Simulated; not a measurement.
**CuI: a single-point run**

Aim: a sound single-point run of CuI. The structure is shown as the input types it. The cell is built on a prototype (CsCl type) and needn't be the phase found in nature.

Method: density functional or hybrid calculation with the settings of its input, plane waves (as first typed).

1 further run of the same task is left out (it didn't finish).

## (1) The starting structure

The structure is cubic, space group Pm-3m (No. 221). Conventional cell: a = 3.661 Å, b = 3.661 Å, c = 3.661 Å, α = 90.00°, β = 90.00°, γ = 90.00°. Around Cu (site symmetry m-3m) lie 8 I at 3.17 Å. I (site symmetry m-3m) is surrounded by 8 Cu at 3.17 Å.

Structure file:

```cif
data_structure
_symmetry_space_group_name_H-M 'Pm-3m'
_symmetry_Int_Tables_number 221
_cell_length_a 3.6614
_cell_length_b 3.6614
_cell_length_c 3.6614
_cell_angle_alpha 90.000
_cell_angle_beta 90.000
_cell_angle_gamma 90.000
_cell_volume 49.08
loop_
_atom_site_label
_atom_site_type_symbol
_atom_site_symmetry_multiplicity
_atom_site_Wyckoff_symbol
_atom_site_fract_x
_atom_site_fract_y
_atom_site_fract_z
_atom_site_occupancy
Cu1 Cu 1 a 0.00000 0.00000 0.00000 1
I1 I 1 b 0.50000 0.50000 0.50000 1
```

## (2) Input and run

Input file input.yaml:

```yaml
crystal:
  lattice:
    - [3.6613896554, 0.0, 0.0]
    - [0.0, 3.6613896554, 0.0]
    - [0.0, 0.0, 3.6613896554]
  atoms:
    - { symbol: Cu, position: [0.0, 0.0, 0.0] }
    - { symbol: I, position: [0.5, 0.5, 0.5] }
kpoints:
  mp_grid: { grid: [2, 4, 6] }
hamiltonian:
  xc: pbe
scf:
  occupations: { method: fermi_dirac, width: 0.02 }
  n_extra_bands: 4
output:
  forces: true
  stress: true
  eigenvalues: true
```

Started as:

```console
dft run input.yaml --threads 4 --pin off --max-ram 3686MiB --backend cpu --events-out ev --progress --plain --runs-dir out
```

Q: Will this input give a usable result? If not, why, and what should change?

This run ends as converged, with warnings (symmetry narrowed by mesh). Its log warns: «crystal.symmetry: narrowed to the stabiliser of the k-point mesh — unitary ops 48 → 8; excluded 40 operations that carry a point of the 2×4×6 mesh (shift [0, 0 ...»

In the input, kpoints.mp_grid.grid is [2, 4, 6]. Unequal divisions along equivalent axes break the crystal's symmetry in the sampling.

To check: set kpoints.mp_grid.grid to [6, 6, 6].

Time and hardware: of two timed runs behind this (inputs of 2 atoms), the shorter needed 1.5 s of wall time and the longer 1.6 s, on 4 threads (processor not recorded). For example: PBE single point, 1.6 s. The program was a development build.
